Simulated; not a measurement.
The elements of this relaxed trial crystal are hidden behind letters.

```
lattice vectors (Å)
   3.8093    0.0000    0.0000
  -1.9046    3.2989    0.0000
   0.0000    0.0000    9.2619
fractional positions
X 0.3333 0.6667 0.6737
X 0.6667 0.3333 0.3263
Z 0.0000 0.0000 0.0000
Q 0.0000 0.0000 0.5000
Q 0.3333 0.6667 0.1473
Q 0.6667 0.3333 0.8527
```

Level of theory: DFT PBE, scalar-relativistic, plane waves, PAW. Cutoff 420 eV, Γ-centred 12×12×4 mesh (6-atom cell), Gaussian smearing of 0.10 eV, collinear spin.

```
Space group                                : P-3m1 (No. 164)
Conventional cell                          : a = 3.809 Å, c = 9.262 Å
Volume per atom                            : 19.40 Å³
Density                                    : 4.91 g/cm³
Formation energy                           : −0.77 eV/atom
Gap on the 12×12×4 mesh of the 6-atom cell : 0 eV (a metal)
Net moment per atom                        : 0.32 μB
```

Energies are uncorrected and count from the elements' standard states at the same level.

Question: X is an s-block element of period 3, Z is a d-block element of period 4 and Q is a p-block element of period 4. Which elements are they?

Answer: X = Mg, Z = Ni, Q = Se, so the formula is Mg2NiSe3. Density times volume gives a mean mass of 4.91 × 19.40/1.6605 = 57.4 u per atom, and this set has 57.4 u. Mg has 6 Se at 2.72–2.75 Å; Ni has 6 Se at 2.59 Å; around Se on a site of symmetry -3m lie 6 Mg at 2.72 Å; 1 more site not described. Other sets within the hints have nearly the same mass, so mass alone doesn't settle it; this one was computed.

No Hubbard U is applied to the 3d shell of Ni. The magnetic state reached may not be the lowest. A structure relaxed within its symmetry needn't be a true minimum.

Wall times with 6 atoms in the input, where recorded: PBE single point, 14 s; PBE cell relaxation (2 runs), 48 s to 2 min each. They ran on one thread of Intel Xeon Platinum 8488C (Sapphire Rapids). Launch command: `dft run input.yaml --threads 1 --pin off --max-ram 2560MiB --backend cpu --events-out ev --progress --plain --runs-dir out`. Each time covers all that its run computed. The hosts were shared, and the program was a development build.
